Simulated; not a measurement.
# Energy ranking of In2GeO3 structures

All numbers below come from DFT PBE, scalar-relativistic, plane waves, PAW. All cells share a 420 eV cutoff and Γ-centred k meshes spaced at most about 0.3 Å⁻¹ (about 0.25 or finer for metals, 2π included). No spin polarisation.

Formation energies are uncorrected and refer to the elements' standard structures at the same level (O₂ as a molecule).

Temperature and zero-point effects are left out. The comparison covers the computed candidates alone. Weakly bound directions are ill-defined at this level, which has no dispersion term (P-3m1 at 16.5 Å³/atom), and this can change margins and order among such cells.

Invented guesses were relaxed alike, and ends that match in structure were merged. ΔE counts from the first row. Coordination counts O atoms around Ge and In (those within 1.25 times the shortest such distance or 1.15 times the sum of covalent radii; a plus sign parts nearer from farther groups; the shortest distance is added where it is long for a bond). The ends were matched against large subsets of the Crystallography Open Database and the Materials Project, so a missing match doesn't prove that a structure is unreported.

```tsv
#	reached from	type and space group	atoms	Å³/atom	coordination	ΔE (meV/atom)	gap on mesh (eV)	in databases
1	Ba2H3I type (P-3m1)	P-3m1 (No. 164)	6	16.5	In 3+3, Ge 6 from 3.4 Å	0	0.00	no match
2	Ti2CuSb3 type (P-4m2)	P-4m2 (No. 115)	6	13.9	In 5, Ge 4 from 2.3 Å	132	0.00	no match
3	NaFe2O3 type (P-3m1)	P-3m1 (No. 164)	6	14.5	In 6, Ge 6 from 2.5 Å	178	0.00	no match
4	TmCo3B2 type (P6/mmm)	P6/mmm (No. 191)	6	15.0	In 6, Ge 12 from 3.3 Å	236	0.00	no match
5	random cell	P4/mmm (No. 123)	6	18.9	In 4+4 from 2.8 Å, Ge 2	783	0.00	no match
6	random cell	P4/mmm (No. 123)	6	19.6	In 2, Ge 8 from 3.4 Å	1253	0.00	no match
```

The lowest: Space group P-3m1 (No. 164), trigonal, a = 3.305 Å, c = 10.491 Å. In has 3 O at 2.11 Å and 3 O at 2.43 Å; Ge has 6 Ge at 3.31 Å and 6 O at 3.43 Å; O on a site of symmetry 3m is surrounded by 3 In at 2.11 Å, 3 O at 3.06 Å, 6 O at 3.31 Å and 3 Ge at 3.43 Å; O on a site of symmetry -3m is surrounded by 6 In at 2.43 Å. Its energy over the elements is −0.93 eV/atom. It lies below the elements, which doesn't yet make it stable against other compounds or structures. An observed structure of this formula, if there is one, may be missing.

```xyz
6
Lattice="3.3050 0.0000 0.0000 -1.6525 2.8623 0.0000 0.0000 0.0000 10.4908" Properties=species:S:1:pos:R:3 pbc="T T T"
In    1.6525    0.9541    6.7471
In    0.0000    1.9082    3.7437
Ge    0.0000    0.0000    0.0000
O     1.6525    0.9541    2.8526
O     0.0000    1.9082    7.6382
O     0.0000    0.0000    5.2454
```

The second: Space group P-4m2 (No. 115), tetragonal, a = 3.215 Å, c = 8.041 Å. Around In lie 5 O at 2.28–2.33 Å; Ge has 4 O at 2.27 Å; around O on a site of symmetry 2mm lie 5 In at 2.28–2.33 Å; O on a site of symmetry -4m2 has 4 Ge at 2.27 Å. Counting O atoms around Ge and In, the first has In 3+3, Ge 6 from 3.4 Å and the second has In 5, Ge 4 from 2.3 Å. Cells relaxed within their symmetry can be saddle points. Some types were kept out of the candidates beforehand, so the set may lack a known form.
